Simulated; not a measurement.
Method: DFT PBE, scalar-relativistic, plane waves, PAW. All cells share a 420 eV cutoff and Γ-centred k meshes spaced at most about 0.3 Å⁻¹ (about 0.25 or finer for metals, 2π included). Spin is collinear.

These are static total energies at zero pressure.

Compare these two cells of MnB3C3, each relaxed at this level.

1. (parallel moments up to 1.6 μB)

```cif
data_structure
_symmetry_space_group_name_H-M 'P6_3/mcm'
_symmetry_Int_Tables_number 193
_cell_length_a 4.7034
_cell_length_b 4.7034
_cell_length_c 6.0723
_cell_angle_alpha 90.000
_cell_angle_beta 90.000
_cell_angle_gamma 120.000
_cell_volume 116.34
loop_
_atom_site_label
_atom_site_type_symbol
_atom_site_symmetry_multiplicity
_atom_site_Wyckoff_symbol
_atom_site_fract_x
_atom_site_fract_y
_atom_site_fract_z
_atom_site_occupancy
Mn1 Mn 2 b 0.00000 0.00000 0.50000 1
B1 B 6 g 0.65764 0.00000 0.75000 1
C1 C 6 g 0.67664 0.67664 0.75000 1
```

2. (parallel moments up to 1.6 μB)

```cif
data_structure
_symmetry_space_group_name_H-M 'P-62m'
_symmetry_Int_Tables_number 189
_cell_length_a 4.7021
_cell_length_b 4.7021
_cell_length_c 3.0377
_cell_angle_alpha 90.000
_cell_angle_beta 90.000
_cell_angle_gamma 120.000
_cell_volume 58.16
loop_
_atom_site_label
_atom_site_type_symbol
_atom_site_symmetry_multiplicity
_atom_site_Wyckoff_symbol
_atom_site_fract_x
_atom_site_fract_y
_atom_site_fract_z
_atom_site_occupancy
Mn1 Mn 1 a 0.00000 0.00000 0.00000 1
B1 B 3 g 0.34281 0.00000 0.50000 1
C1 C 3 g 0.32231 0.32231 0.50000 1
```

Task: Which would you expect to be lower, and how large is the difference?

Result: Cell 1 is lower, by 14 meV/atom. Cell 1 has space group P6_3/mcm (No. 193), 8.3 Å³/atom and no gap on its mesh; cell 2 has space group P-62m (No. 189), 8.3 Å³/atom and no gap. In cell 1, around Mn lie 6 C at 2.15 Å and 6 B at 2.21 Å; around B lie 3 C at 1.57 Å and 2 Mn at 2.21 Å; C has 3 B at 1.57 Å and 2 Mn at 2.15 Å. In cell 2, around Mn lie 6 C at 2.15 Å and 6 B at 2.21 Å; B has 3 C at 1.57 Å and 2 Mn at 2.21 Å; C is surrounded by 3 B at 1.57 Å and 2 Mn at 2.15 Å. Both come from invented guesses.

The k mesh leaves some 4 meV/atom of noise in the energy of each metallic cell. Another magnetic order may lie lower. Cells relaxed within their symmetry can be saddle points.
